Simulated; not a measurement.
# Collinear states of MnB

The calculation used an electronic-structure code, DFT PBE, scalar-relativistic, plane waves, PAW.

```yaml
crystal:
  lattice:
    - [2.52823, 0.00000, 0.00000]
    - [0.00000, 2.52823, 0.00000]
    - [0.00000, 0.00000, 2.52823]
  atoms:
    - { symbol: Mn, position: [0.00000, 0.00000, 0.00000] }
    - { symbol: B, position: [0.50000, 0.50000, 0.50000] }
```

```json
{
 "plane-wave cutoff": "420 eV",
 "Γ-centred k-mesh": "16×16×16",
 "occupation rule": "Gaussian smearing, 0.1 eV",
 "list of starting moments (μB, in atom order)": "4 0",
 "check for lower electronic states after the SCF": "off"
}
```

Each order was relaxed in cell and atoms. A propagation vector, in units of the reciprocal vectors, doubles the cell, which takes an equally dense mesh. Site moments are spin moments in atom-centred spheres that scale with the neighbour distance. The states are those that the runs reached from these starts; a lower one can exist.

```tsv
start	ends	energy above lowest (meV/atom)	site moments (μB)	gap on mesh (eV)	volume (Å³/atom)
no spin	non-magnetic	21.0	none over 0.05	metal	7.98
ferromagnetic	ferromagnetic	0.00	Mn +1.00, B -0.06	metal	8.08
antiferromagnetic, doubled cell, propagation vector (0, 1/2, 1/2)	antiferromagnetic	15.0	Mn +0.79, Mn -0.79	metal	8.05
```

Cost: 3 runs of about 3.6 core-minutes in all, on Intel Xeon Processor @ 2.50GHz (Skylake/Cascade Lake) (shared hosts).